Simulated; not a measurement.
All numbers below come from DFT PBE, scalar-relativistic, plane waves, PAW. All cells share a 420 eV cutoff and Γ-centred k meshes spaced at most about 0.3 Å⁻¹ (about 0.25 or finer for metals, 2π included). No spin polarisation.

Each guess is relaxed in cell and atoms at zero pressure, on a coarse mesh first where it starts far from rest and then on a converged one. The steps can't lower the symmetry of the start, but it can rise. Energies are static (0 K, no zero-point motion).

Two unrelaxed guesses for LiGeH₃:

Guess 1.

```
Li Ge H
1.0
     3.20720    0.00000    0.00000
     0.00000    3.20720    0.00000
     0.00000    0.00000    3.20720
Li Ge H
1 1 3
Direct
  0.50000 0.50000 0.50000
  0.00000 0.00000 0.00000
  0.50000 0.00000 0.00000
  0.00000 0.50000 0.00000
  0.00000 0.00000 0.50000
```

Guess 2.

```
Li Ge H
1.0
     5.88357    0.00000    0.00000
    -2.94178    5.09532    0.00000
     0.00000    0.00000    4.94220
Li Ge H
2 2 6
Cartesian
  0.0000 3.3969 3.7066
  2.9418 1.6984 1.2355
  0.0000 0.0000 0.0000
  0.0000 0.0000 2.4711
  2.9418 3.3969 3.7066
  1.4709 0.8492 3.7066
  4.4126 0.8492 3.7066
  0.0000 1.6984 1.2355
  1.4709 4.2461 1.2355
  -1.4709 4.2461 1.2355
```

**Question.** Which guess leads to the lower structure, and by how much?

**Answer.** Guess 1 ends lower, by 21 meV/atom. Guess 1: Pm-3m at 6.6 Å³/atom → Pm-3m (cubic perovskite type) at 11.3 Å³/atom; Guess 2: P6_3/mmc at 14.8 Å³/atom → P6_3/mmc at 9.7 Å³/atom. Counting H atoms around Ge and Li (those within 1.25 times the shortest such distance or 1.15 times the sum of covalent radii; the shortest distance is added where it is long for a bond), the end of guess 1 has Li 12 from 2.7 Å, Ge 6 and the end of guess 2 has Li 6, Ge 6. End of guess 1. Conventional cell: a = 3.835 Å. Around Li lie 12 H at 2.71 Å (long contacts); around Ge lie 6 H at 1.92 Å; H has 2 Ge at 1.92 Å, 4 Li at 2.71 Å and 8 H at 2.71 Å. End of guess 2. Conventional cell: a = 4.260 Å, c = 6.143 Å. Li is surrounded by 6 H at 2.13 Å; Ge is surrounded by 6 H at 1.94 Å; around H lie 2 Ge at 1.94 Å, 2 H at 2.05 Å, 2 Li at 2.13 Å and 2 H at 2.21 Å.

Ends held by symmetry can be saddle points. Neither end is the lowest form computed: that has space group P4mm (No. 99) and lies 87 meV/atom below the better end. Even the lowest of the cells shown lies +0.24 eV/atom against the elements. The k mesh leaves some 4 meV/atom of noise in the energy of each metallic cell. With hydrogen, zero-point motion can shift such differences by 10 meV/atom or more. Some structure types and database cells were kept out of the candidates from the start, so a known form may be missing.
